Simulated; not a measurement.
# What a trial cell of NbPd₂ relaxes into

Level of theory: DFT PBE, scalar-relativistic, plane waves, PAW. Cutoff 420 eV, Γ-centred k mesh, Gaussian smearing, no spin polarisation in the final step.

NbPd₂ was placed on the fluorite structure type (Fm-3m, No. 225), with Nb in place of Ca, Pd in place of F, at a guessed volume.

```xyz
3
Lattice="0.0000 2.8592 2.8592 2.8592 0.0000 2.8592 2.8592 2.8592 0.0000" Properties=species:S:1:pos:R:3 pbc="T T T"
Nb    0.0000    0.0000    0.0000
Pd    1.4296    1.4296    1.4296
Pd    4.2888    4.2888    4.2888
```

Cell and atoms relax at zero pressure; the relaxation can't lower the symmetry of the start. After a coarse first stage the cell is made exact in the group found at 0.06 Å.

The zero of energy is the elements' standard structures at the same level; no fitted shifts are applied.

Q: Which crystal results?

A: It keeps Fm-3m (No. 225). The result has the fluorite structure. Conventional cell: a = 6.122 Å. Nb is coordinated by 8 Pd at 2.65 Å; around Pd lie 4 Nb at 2.65 Å and 6 Pd at 3.06 Å.

```xyz
3
Lattice="0.0000 3.0609 3.0609 3.0609 0.0000 3.0609 3.0609 3.0609 0.0000" Properties=species:S:1:pos:R:3 pbc="T T T"
Nb    0.0000    0.0000    0.0000
Pd    1.5305    1.5305    1.5305
Pd    4.5914    4.5914    4.5914
```

Q: What are its volume, energy, density and gap?

A: The volume per atom is 19.12 Å³. The density is 8.85 g/cm³, the energy over the elements is 0.17 eV/atom and the gap on the 14×14×14 mesh is 0 eV (a metal).

The final run used a 14×14×14 mesh on its 3-atom cell and 0.10 eV smearing. The k mesh leaves about 4 meV/atom of noise in metals. Symmetry constrained the relaxation, so the result can be a saddle point.

Cost: 3 runs of about 0.38 core-minutes in all, on Arm Neoverse V2 (shared hosts).